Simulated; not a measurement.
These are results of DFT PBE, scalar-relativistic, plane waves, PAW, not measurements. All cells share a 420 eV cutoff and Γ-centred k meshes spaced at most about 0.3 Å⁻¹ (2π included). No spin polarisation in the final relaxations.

All energies are static (0 K, no zero-point motion). All come from trial cells, and lower structures may exist.

**Question.** These unrelaxed guesses for Al3InN4 are each relaxed within their symmetry. Order them by the energy at which they end, lowest first.
A.

```
Al In N
1.0
     4.84180    0.00000    0.00000
     0.00000    4.84180    0.00000
     0.00000    0.00000    4.84180
Al In N
3 1 4
Direct
  0.50000 0.50000 0.00000
  0.00000 0.50000 0.50000
  0.50000 0.00000 0.50000
  0.00000 0.00000 0.00000
  0.00000 0.00000 0.50000
  0.50000 0.00000 0.00000
  0.00000 0.50000 0.00000
  0.50000 0.50000 0.50000
```

B.

```
Al In N
1.0
     3.42367    0.00000    0.00000
     0.00000    3.42367    0.00000
     0.00000    0.00000    9.68360
Al In N
3 1 4
Direct
  0.00000 0.00000 0.00000
  0.50000 0.50000 0.25000
  0.50000 0.50000 0.75000
  0.00000 0.00000 0.50000
  0.00000 0.00000 0.25000
  0.50000 0.50000 0.50000
  0.00000 0.00000 0.75000
  0.50000 0.50000 0.00000
```

C.

```
Al In N
1.0
    -2.42090    2.42090    4.84180
     2.42090   -2.42090    4.84180
     2.42090    2.42090   -4.84180
Al In N
3 1 4
Direct
  0.75000 0.25000 0.50000
  0.50000 0.50000 0.00000
  0.25000 0.75000 0.50000
  0.00000 0.00000 0.00000
  0.75000 0.75000 0.00000
  0.50000 0.00000 0.50000
  0.25000 0.25000 0.00000
  0.00000 0.50000 0.50000
```

**Answer.** B (ends in P4/mmm, 0 meV/atom), C (ends in I4/mmm, 14 meV/atom), A (ends in Pm-3m, 71 meV/atom).

With atoms moved at random, I4/mmm came back. Other cells relaxed within their symmetry can be saddle points. Some candidate types were left out of the draw beforehand, so a known form may be missing.

Time and hardware: 3 of the runs behind this (PBE cell relaxation; inputs of 8 atoms) needed 7.2 to 56 s of wall time each, on one thread of Intel Xeon Platinum 8259CL (Skylake/Cascade Lake). Launch command: `dft run input.yaml --threads 1 --pin off --max-ram 2560MiB --backend cpu --events-out ev --progress --plain --runs-dir out`. The hosts were shared, so the times are rough. The program was a development build.
